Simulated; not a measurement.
# C started on a Ga site next to a Ga vacancy in wurtzite GaN, 95 atoms, charge +1

All numbers come from an electronic-structure code (PAW, plane waves, no spin–orbit coupling) at the single k point (¼, ¼, ¼) without its symmetry partners. The atoms were relaxed with PBEsol in a fixed cell; other functionals are single points on those atoms unless said otherwise. The valence top and gap of the host come from its small cell on a dense mesh, with the band extrema sought between the mesh points, lined up by the mean potential, PBEsol gap 1.87 eV, HSE06 gap 3.19 eV. The charge correction uses an assumed dielectric constant of 9.5.

Cell: a = 9.548 Å, b = 11.025 Å, c = 10.371 Å, α = 90.00°, β = 90.00°, γ = 90.00°.

Nearest atoms after relaxation, from the placed atom (for vacancies from the middle of the vacant sites): N at 1.48 Å, N at 1.56 Å, N at 1.57 Å, N at 1.57 Å, Ga at 3.07 Å, Ga at 3.07 Å, Ga at 3.08 Å, Ga at 3.08 Å.

Chemical potentials μ are those of reference phases of the elements at zero temperature by the same functional (the usual solids, diamond for C, grey Sn, and the molecules H2, N2, O2, F2, Cl2, Br2 and S8).

| functional | E(defect) − E(host) − Σ nμ + q·E_VBM (eV) | monopole (eV) | alignment (eV) | formation energy at E_F = VBM (eV) | moment (μB) | wall time, shared host |
| --- | --- | --- | --- | --- | --- | --- |
| PBEsol | 10.31 | 0.21 | -0.35 | 10.17 | 3.0 | 34 s on NVIDIA H100 (relaxation) |

(1) Estimate the formation energy and moment that HSE06 gives on these atoms.

HSE06 one-electron levels near the gap (the ten most localised at most), from the host's valence top, not corrected for the charge's images:

```
level (eV)  spin  filling  atoms sharing it  element of the atom with most weight
     -0.23  down     1.00              54.0                                spread
     -0.21    up     1.00              52.2                                spread
      0.35  down     1.00               8.0                                     N
      1.55  down     0.00               4.9                                     N
      1.70  down     0.00               6.4                                     N
      1.90  down     0.00               5.6                                     N
```

The charge may sit partly in a band of the host, at the cell's one k point and not at the band edge; then the formation energy is too high and the charge correction doesn't apply as it stands.

PBEsol tends to spread a hole over several anions where a hybrid would trap it on one, and single points on PBEsol atoms lack that distortion.

All elements are taken at their own reference at once; growth conditions shift these energies, within the limits that competing phases set.

One k point and a cell of this size can leave errors of several tenths of an eV in such numbers.

Results:

(1) 10.32 eV at E_F = VBM (10.44 eV before the monopole term 0.21 eV and the alignment -0.33 eV), moment 3.0 μB.

The moment of 3.0 μB with both functionals fits a simple electron count. A gallium vacancy lacks three electrons to fill its nitrogen dangling bonds; carbon on a gallium site supplies one more valence electron than gallium, and the positive charge takes one away again. Three holes remain, matching the three empty spin-down levels near mid-gap, which have their largest weight on nitrogen. Exchange between nitrogen 2p-like orbitals favours parallel spins in the state computed. The magnetism therefore probably belongs to the vacancy, with carbon acting mainly as an electron donor.

Carbon is much smaller than gallium and draws nitrogen inward, but the surrounding lattice resists. One C–N distance, 1.48 Å, is that of an ordinary single bond, while the others, at 1.56 to 1.57 Å, are stretched and weakened. This strain, together with the broken Ga–N bonds, probably contributes much of the high formation energy. Without energies for the separated substitutional carbon and vacancy, the calculation doesn't show whether the two attract each other.
